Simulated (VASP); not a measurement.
BeTe, 6 atoms in the cell. The cell holds a slab with vacuum, 6 atoms: a = 3.856 Å, b = 3.753 Å, c = 18.935 Å, α = 90.00°, β = 90.00°, γ = 60.04°. The cell was built by a generator and needn't be a form met in nature.

| Quantity | Value |
| --- | --- |
| Program | VASP 6.6.1 |
| Task | single point |
| Functional | PBEsol |
| Potentials or basis | VASP PAW PBE potentials, release 64 (Be, Te) |
| Cutoff | 520 eV |
| k mesh | 4 × 4 × 1 |
| Occupations | methfessel-paxton, width 0.15 eV |
| Spin | no spin polarisation |
| Dipole correction | no |
| Further INCAR settings | ALGO = Normal; EDIFF = 1e-06; NBANDS = 21 |

Potentials or basis: VASP PAW PBE potentials, release 64 (Be, Te).

Run with:

```bash
$ cat potpaw_PBE.64/Be/POTCAR potpaw_PBE.64/Te/POTCAR > POTCAR
$ mpirun -np 1 vasp_std > vasp.out
```

Hardware: 1 thread of Intel(R) Xeon(R) Platinum 8488C (Sapphire Rapids), on a shared host.

Question: How long does it take, and how much memory?

Answer: Wall time 49 s on 1 thread of Intel(R) Xeon(R) Platinum 8488C (Sapphire Rapids), on a shared host, peak memory 0.34 GiB. Counts: scf iterations 17, k points 10.
